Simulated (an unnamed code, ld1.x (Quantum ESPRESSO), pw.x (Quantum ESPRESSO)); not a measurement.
## What a changed setting does to a pw.x run (bcc Mn)

Potential: norm-conserving Troullier–Martins (Kleinman–Bylander form), ld1.x (Quantum ESPRESSO) 7.5, LDA (PW92); core [Ar], reference 3d5 4s2 4p0; waves: 4s (bound): rc 2.70 bohr; 4p (bound, empty): rc 3.12 bohr; 3d (bound): rc 2.12 bohr; local part: all-electron potential smoothed inside 2.22 bohr (lloc = -1); core correction: a·sin(br)/r model core, default radius (core density twice the valence density).

The reference run (k-mesh 17³, cutoffs 120/480 Ry, Fermi–Dirac 0.01 Ry, mixing_beta 0.4, conv_thr 1e-9, no spin) gives 2.83 GPa at 10.138 Å³/atom, where all-electron LAPW gives 0.21 GPa. This run, with its own iteration cap, changes smearing to fermi, a wrong or extreme entry chosen on purpose.

```
&control
  calculation='scf', prefix='x', pseudo_dir='./', outdir='./tmp', tstress=.true., disk_io='none'
/
&system
  ibrav=0, nat=1, ntyp=1, ecutwfc=120, ecutrho=480, nbnd=11,
  occupations='smearing', smearing='fermi', degauss=0.01
/
&electrons
  conv_thr=1e-09, mixing_beta=0.4, electron_maxstep=70
/
ATOMIC_SPECIES
Mn 1.0 Mn.UPF
CELL_PARAMETERS angstrom
  -1.36342347 1.36342347 1.36342347
  1.36342347 -1.36342347 1.36342347
  1.36342347 1.36342347 -1.36342347
ATOMIC_POSITIONS crystal
Mn 0.0000 0.0000 0.0000
K_POINTS automatic
17 17 17 0 0 0
```

```bash
pw.x < Mn.scf.in > Mn.scf.out
```

How does the run end?

It stops with "set_occupations: smearing fermi unknown".

```
Error in routine  set_occupations (1):
      smearing fermi unknown
```

One of the runs behind this took 1.3 s of wall time on one thread of Arm Neoverse V2. The host was shared with other jobs, which can slow a run.
